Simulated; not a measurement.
This is a single-point calculation with a PAW code on AlP built on the wurtzite prototype; the level of theory is r2SCAN. The cell was relaxed with r2SCAN and then strained (uniaxial +1.5 % along x, other directions held), with the atoms relaxed again with r2SCAN; k points keep the names of the unstrained zone.

The input:
```yaml
crystal:
  lattice:
    - [3.9245659903, 0.0, 0.0]
    - [-1.9622829952, 3.3485456615, 0.0]
    - [0.0, 0.0, 6.3521130705]
  atoms:
    - { symbol: Al, position: [0.3335280767, 0.6670561534, -0.0003778275] }
    - { symbol: Al, position: [0.6664719233, 0.3329438466, 0.4996221725] }
    - { symbol: P, position: [0.3314890336, 0.6629780673, 0.3753778275] }
    - { symbol: P, position: [0.6685109664, 0.3370219327, 0.8753778275] }
kpoints:
  mp_grid: { grid: [12, 12, 4] }
  band_path:
    path:
      - [0.0, 0.0, 0.0]
      - [0.5, 0.0, 0.0]
      - [0.3333333333, 0.3333333333, 0.0]
      - [0.0, 0.0, 0.5]
      - [0.5, 0.0, 0.5]
      - [0.3333333333, 0.3333333333, 0.5]
      - [0.0, 0.5, 0.0]
    npoints: 1
hamiltonian:
  xc: r2scan
scf:
  occupations: { method: fixed }
  n_extra_bands: 5
output:
  forces: true
  stress: true
  eigenvalues: true
```

Run as `dft run input.yaml --threads 4 --pin off --max-ram 4608MiB --backend cpu --events-out ev --progress --plain --runs-dir out`. It took 13 s on 4 threads of Intel(R) Xeon(R) Processor @ 2.70GHz (shared host); peak host memory 0.62 GiB.

The log, with set-up remarks and timings taken out:
```
scf.n_extra_bands = 5 over 8 filled bands (N_el = 16.0): the run solves 13 bands
Pseudopotential: Al, paw, valence charge 3, recommended cutoff 500 eV (meta_gga)
Pseudopotential: P, paw, valence charge 5, recommended cutoff 500 eV (meta_gga)
Functional definition: r2SCAN
Crystal: 4 atoms, lattice volume = 83.477 Å³
Basis set: ecut = 500 eV, 2117 PW (Γ)
Symmetry: 4 space group operations
Space group: Cmc21 (ITA 36)
k-points: 129 of 576 (time reversal used)
preconditioner: auto → none  [insulator: Δε(μ)=2.088 eV  ℏωp=16.3 eV]
Free energy (F): -2602.104351 eV
Fermi energy:    4.777392 eV
--- Forces (eV/Å), atoms counted from 1 ---
  atom   1  Al      0.00000      0.00124      0.00002
  atom   2  Al      0.00000    -0.00124      0.00002
  atom   3  P       0.00000      0.00017      0.00002
  atom   4  P       0.00000    -0.00017      0.00002
--- Stress (GPa, compression-positive) ---
       -2.385493       0.000000       0.000000
        0.000000      -0.891277       0.000000
        0.000000       0.000000      -0.613105
  P = ⅓ Tr σ = -1.2966 GPa (-12.966 kbar)
```

Levels at the listed points, from bands.tsv (eV from the Fermi energy, bands near the gap, counted from 0):
```tsv
# k_distance	band_3	band_4	band_5	band_6	band_7	band_8	band_9	band_10	band_11
# fermi_ev = 4.777392
# [0, 0, 0] at k_distance = 0.000000
# [0.5, 0, 0] at k_distance = 0.927817
# [0.3333333333, 0.3333333333, 0] at k_distance = 1.467495
# [0, 0, 0.5] at k_distance = 2.654765
# [0.5, 0, 0.5] at k_distance = 3.582582
# [0.3333333333, 0.3333333333, 0.5] at k_distance = 4.122260
# [0, 0.5, 0] at k_distance = 4.849859
# levels_relative_to = fermi_ev
0.000	-1.078	-0.954	-0.110	-0.089	0.000	2.747	3.780	4.479	4.627
0.928	-4.579	-3.582	-2.237	-2.069	-0.861	2.302	3.796	4.432	5.121
1.467	-4.690	-4.177	-2.654	-2.645	-2.478	2.559	6.451	6.568	6.636
2.655	-3.300	-0.634	-0.634	-0.523	-0.523	3.593	3.593	5.023	5.023
3.583	-5.579	-1.690	-1.690	-1.657	-1.657	2.698	2.698	3.666	3.666
4.122	-5.346	-3.505	-3.505	-1.268	-1.268	3.521	3.521	5.122	5.122
4.850	-4.533	-3.564	-2.382	-2.022	-0.993	2.137	3.647	4.292	4.975
```
In order the rows are Γ, M, K, A, L, H, M.

With r2SCAN the valence top lies at Γ and the conduction bottom at M, 2.14 eV higher; the smallest vertical gap, at Γ, is 2.75 eV. Edges are sought over the mesh and the listed points. The mean pressure at these positions is -1.30 GPa, compression counted positive.

All values are calculated for a non-magnetic cell, which may be hypothetical.
